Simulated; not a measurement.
# Hf3ZrTe8: from a guess to a relaxed structure

Aim: relax a trial structure of Hf3ZrTe8 and see where it ends.

Method: DFT PBE, scalar-relativistic, plane waves, PAW.

**1. The starting structure**

It takes space group P2/m (No. 10, monoclinic). The conventional cell has a = 6.891 Å, b = 7.953 Å, c = 7.171 Å, α = 90.00°, β = 90.01°, γ = 90.00°. Zr (site symmetry 2/m) is surrounded by 6 Te at 2.92 Å. Hf (site symmetry 2/m) is surrounded by 6 Te at 2.90 Å. Hf (site symmetry 2) is surrounded by 6 Te at 2.90 Å. Te (site symmetry 1) is surrounded by 2 Hf at 2.90 Å and 1 Zr at 2.92 Å. Te (site symmetry m) is surrounded by 2 Hf at 2.90 Å and 1 Zr at 2.92 Å. Te (site symmetry m) is surrounded by 3 Hf at 2.90 Å.

Coordinates:

```
CELL_PARAMETERS angstrom
6.89050 0.00000 0.00000
0.00000 7.95324 0.00000
-0.00146 0.00000 7.17087
ATOMIC_POSITIONS crystal
Zr 0.00000 0.50000 0.00000
Hf 0.00000 0.00000 0.00000
Hf 0.50000 0.25043 0.00000
Hf 0.50000 0.74957 0.00000
Te 0.83221 0.24848 0.24822
Te 0.33546 0.50000 0.24843
Te 0.83221 0.75152 0.24822
Te 0.33308 0.00000 0.24690
Te 0.16779 0.24848 0.75178
Te 0.66454 0.50000 0.75157
Te 0.16779 0.75152 0.75178
Te 0.66692 0.00000 0.75310
```

The start is the relaxed end of an invented cell (made as: elements ordered on the sites of the HfTe2 type, Hf/Zr on Hf (P2/m, No. 10)), taken up again for a closer look.

**2. A first look at the guess**

File input.yaml:

```yaml
crystal:
  lattice:
    - [6.8905005, 0.0, 0.0]
    - [0.0, 7.9532401, 0.0]
    - [-0.00146, 0.0, 7.170866]
  atoms:
    - { symbol: Zr, position: [0.0, 0.5, 0.0] }
    - { symbol: Hf, position: [0.0, 0.0, 0.0] }
    - { symbol: Hf, position: [0.5, 0.250432, 0.0] }
    - { symbol: Hf, position: [0.5, 0.749568, 0.0] }
    - { symbol: Te, position: [0.832207, 0.248482, 0.248224] }
    - { symbol: Te, position: [0.335457, 0.5, 0.248431] }
    - { symbol: Te, position: [0.832207, 0.751518, 0.248224] }
    - { symbol: Te, position: [0.333078, 0.0, 0.2469] }
    - { symbol: Te, position: [0.167793, 0.248482, 0.751776] }
    - { symbol: Te, position: [0.664543, 0.5, 0.751569] }
    - { symbol: Te, position: [0.167793, 0.751518, 0.751776] }
    - { symbol: Te, position: [0.666922, 0.0, 0.7531] }
basis:
  ecutwfc: 420
kpoints:
  mp_grid: { grid: [4, 2, 4] }
hamiltonian:
  xc: pbe
scf:
  occupations: { method: gaussian, width: 0.1 }
  lower_state_search: "off"
output:
  forces: true
  stress: true
  eigenvalues: true
```

On the command line:

```sh
$ dft run input.yaml --threads 4 --pin off --max-ram 8192MiB --backend cpu --events-out ev --progress --plain --runs-dir out
```

The log of the run, shortened:

```text
[...]
SCF converged after 8 iterations
Free energy (F): -107197.569181 eV
[...]
E sigma→0 (E₀):  -107197.558110 eV
Entropy (-TS):   -0.022143 eV (-1.845 meV/atom)
Fermi energy:    9.686759 eV
[...]
--- Forces (eV/Å), atoms counted from 1 ---
  atom   1  Zr     0.00000000     0.00000000     0.00000000
  atom   2  Hf    -0.00000000     0.00000000     0.00000000
  atom   3  Hf    -0.00000000     0.00844731     0.00000000
  atom   4  Hf     0.00000000    -0.00844731    -0.00000000
  atom   5  Te    -0.02459964    -0.00952400     0.02993449
  atom   6  Te    -0.01139907     0.00000000     0.02918403
  atom   7  Te    -0.02459964     0.00952400     0.02993449
  atom   8  Te    -0.01411464     0.00000000     0.02709622
[...]
--- Stress (GPa, compression-positive) ---
       -0.707544      -0.000000      -0.116154
       -0.000000       0.274337       0.000000
       -0.116154       0.000000       0.220856
  P = ⅓ Tr σ = -0.0708 GPa (-0.708 kbar)
--- Band table (eV; the first three rows and the last of 20) ---
[...]
```

Run time: 15 s. Hardware: 4 threads of Arm Neoverse V2, shared host; peak memory 1.8 GiB.

The probe gives pressure -0.1 GPa, largest force 0.04 eV/Å, gap on this mesh none (metal). The relaxation goes to the converged mesh at once.

**3. Spin check on a coarse mesh**

input.yaml, as its differences from that of step 2:

```diff
@@ -6,3 +6,3 @@
   atoms:
-    - { symbol: Zr, position: [0.0, 0.5, 0.0] }
+    - { symbol: Zr, position: [0.0, 0.5, 0.0], spin: 1.0 }
     - { symbol: Hf, position: [0.0, 0.0, 0.0] }
@@ -31 +31,4 @@
   eigenvalues: true
+  populations: true
+magnetization:
+  spin_polarized: true
```

On the command line:

```sh
$ dft run input.yaml --threads 4 --pin off --max-ram 8192MiB --backend cpu --events-out ev --progress --plain --runs-dir out
```

The log of the run, shortened:

```text
[...]
SCF converged after 19 iterations
Magnetization: -0.0000 μB (109.0000 up, 109.0000 down)
Absolute magnetization: 0.0000 μB (∫|ρ↑−ρ↓|, with the PAW one-centre terms)
Spin contamination: 0.0000 ħ² per cell (⟨S²⟩ above its minimum at these occupations)
[...]
Free energy (F): -107197.569181 eV
[...]
E sigma→0 (E₀):  -107197.558110 eV
Entropy (-TS):   -0.022143 eV (-1.845 meV/atom)
Fermi energy:    9.686778 eV
[...]
--- Forces (eV/Å), atoms counted from 1 ---
  atom   1  Zr     0.00000000     0.00000000    -0.00000000
  atom   2  Hf     0.00000000     0.00000000     0.00000000
  atom   3  Hf     0.00000000     0.00841992    -0.00000000
  atom   4  Hf    -0.00000000    -0.00841992     0.00000000
  atom   5  Te    -0.02460525    -0.00954388     0.02993449
  atom   6  Te    -0.01138542     0.00000000     0.02918644
  atom   7  Te    -0.02460525     0.00954388     0.02993449
  atom   8  Te    -0.01411854     0.00000000     0.02709590
[...]
--- Stress (GPa, compression-positive) ---
       -0.707444      -0.000000      -0.116180
       -0.000000       0.274431       0.000000
       -0.116180       0.000000       0.220824
  P = ⅓ Tr σ = -0.0707 GPa (-0.707 kbar)
--- Band table (eV; the first three rows and the last of 40) ---
[...]
--- Löwdin populations: 12 sites ---
  site symbol       q [e]    m [muB]
     0     Zr     11.5187    -0.0000
     1     Hf     25.5735    -0.0000
     2     Hf     25.5710    -0.0000
     3     Hf     25.5710    -0.0000
     4     Te     16.1447     0.0000
     5     Te     16.1445     0.0000
     6     Te     16.1447     0.0000
     7     Te     16.1341     0.0000
     8     Te     16.1447     0.0000
     9     Te     16.1445     0.0000
    10     Te     16.1447     0.0000
    11     Te     16.1341     0.0000
  spilling = 0.002887 (of n_electrons = 218.000000)
```

It took 71 s on 4 threads of Arm Neoverse V2, shared host; peak memory 2.2 GiB.

Site by site:

```csv
atom,Löwdin electrons
Zr1,11.52
Hf2,25.57
Hf3,25.57
Hf4,25.57
Te5,16.14
Te6,16.14
Te7,16.14
Te8,16.13
Te9,16.14
Te10,16.14
Te11,16.14
Te12,16.13
```

The Löwdin counts miss 0.63 of the 218 electrons, which the atomic orbitals do not span, so they are no charges.

The same cell is solved with trial moments on Zr. The largest site moment that stays is 0.00 μB and the cell's total 0.00 μB. The workflow keeps spin only above 0.25 μB on a site, so the next run goes without spin.

**4. Relaxation on the finer mesh**

input.yaml, as its differences from that of step 3:

```diff
@@ -6,3 +6,3 @@
   atoms:
-    - { symbol: Zr, position: [0.0, 0.5, 0.0], spin: 1.0 }
+    - { symbol: Zr, position: [0.0, 0.5, 0.0] }
     - { symbol: Hf, position: [0.0, 0.0, 0.0] }
@@ -21,3 +21,3 @@
 kpoints:
-  mp_grid: { grid: [4, 2, 4] }
+  mp_grid: { grid: [6, 6, 6] }
 hamiltonian:
@@ -26,3 +26,2 @@
   occupations: { method: gaussian, width: 0.1 }
-  lower_state_search: "off"
 output:
@@ -31,4 +30,6 @@
   eigenvalues: true
-  populations: true
-magnetization:
-  spin_polarized: true
+relax:
+  adjacent_minimum: "off"
+  f_tol: 0.01
+  max_steps: 80
+  cell: { stress_tol: 0.05 }
```

On the command line:

```sh
$ dft run input.yaml --threads 4 --pin off --max-ram 8192MiB --backend cpu --events-out ev --progress --plain --runs-dir out
```

The log of the run, shortened:

```text
Warning: RAYON_NUM_THREADS=4 ignored (pool sized by the plan → 4); use --threads N
[...]
Pseudopotentials: kind: paw
Pseudopotential: Zr, paw, valence charge 12, recommended cutoff 420 eV (normal), Zr.paw
Pseudopotential: Hf, paw, valence charge 26, recommended cutoff 420 eV (normal), Hf.paw
Pseudopotential: Te, paw, valence charge 16, recommended cutoff 420 eV (normal), Te.paw
Functional definition: PBE
[...]
Crystal: 12 atoms, lattice volume = 392.976 Å³
Basis set: ecut = 420 eV, 7687 PW (Γ), exchange–correlation on 96×108×96 points (8 copies of the dense FFT grid, shifted against one another)
Bands: 131, of which v1, the nominal top of the filled ones, is band 109 counted from 1 (108 counted from 0)
Symmetry: 4 space group operations
Space group: P2/m (ITA 10), of the structure as read, at distance tolerance 7.3e-5 Å
k-points: 80 of 216
[...]
  F+E_penalty+E_count = -107197.70533951 eV   max|allowed force component| = 1.371e-3 eV/Å   (the final SCF, on the basis selected at the relaxed cell)
  cell:  # Å, volume = 392.9764 Å³
    - [6.8905005, 0.0, 0.0]
    - [0.0, 7.9532401, 0.0]
    - [-0.00146, 0.0, 7.170866]
  atoms:
    - { symbol: Zr, position: [0.0, 0.49999999999999994, 0.0] }
    - { symbol: Hf, position: [0.0, 0.0, 0.0] }
    - { symbol: Hf, position: [0.49999999999999994, 0.250432, 0.0] }
    - { symbol: Hf, position: [0.49999999999999994, 0.749568, 0.0] }
    - { symbol: Te, position: [0.8322069999999998, 0.248482, 0.248224] }
    - { symbol: Te, position: [0.33545699999999995, 0.49999999999999994, 0.248431] }
    - { symbol: Te, position: [0.8322069999999998, 0.751518, 0.248224] }
    - { symbol: Te, position: [0.333078, 0.0, 0.2469] }
    - { symbol: Te, position: [0.167793, 0.248482, 0.751776] }
    - { symbol: Te, position: [0.6645429999999999, 0.49999999999999994, 0.751569] }
    - { symbol: Te, position: [0.167793, 0.751518, 0.751776] }
    - { symbol: Te, position: [0.6669219999999999, 0.0, 0.7531] }
```

It took 2.4 min on 4 threads of Arm Neoverse V2, shared host; peak memory 3.1 GiB.

The steps of the relaxation:

| step | E - E(step 1) (eV/cell) | largest force component (eV/Å) | pressure (GPa) | volume (Å³) |
| --- | --- | --- | --- | --- |
| 1 | 0.0000 | 0.0014 | 0.00 | 392.98 |
| 2 | 0.0000 | 0.0014 | 0.00 | 392.98 |

Step 1 is the start. Step 2 repeats the geometry before it on a plane-wave basis chosen anew for that cell, so its energy need not be comparable with the rows above.

|  | before | after | change |
| --- | --- | --- | --- |
| a (Å) | 6.891 | 6.891 | 0.0 % |
| b (Å) | 7.953 | 7.953 | 0.0 % |
| c (Å) | 7.171 | 7.171 | 0.0 % |
| volume (Å³/atom) | 32.75 | 32.75 | 0.0 % |
| shortest distance (Å) | 2.898 | 2.898 | 0.0 % |
| space group (0.01 Å) | P2/m | P2/m | same |

Forces and stress were held to the start's 4 operations: a distortion of lower symmetry was not tested.

**5. Summary of results**

| quantity | value |
| --- | --- |
| symmetry at the end (tolerance 0.05 Å) | space group P2/m (No. 10) |
| conventional cell | a = 6.891 Å, b = 7.953 Å, c = 7.171 Å, α = 90.00°, β = 90.01°, γ = 90.00° |
| volume | 32.75 Å³/atom |
| energy over the elements | -0.84 eV/atom |
| gap on the mesh | none (metal) |

**Reading.** The space group P2/m (No. 10) is kept, at nearly the size of the first guess. A negative formation energy is needed for stability but isn't enough; other structures and compounds were not set against it here. No finished test with a distortion of lower symmetry is shown, so the end may be a saddle point. Spin-orbit coupling is left out for Hf, Te. Layers here are held mostly by dispersion, which this level lacks, so their spacing and the stiffness across them are unreliable there. Other magnetic orders were not searched.
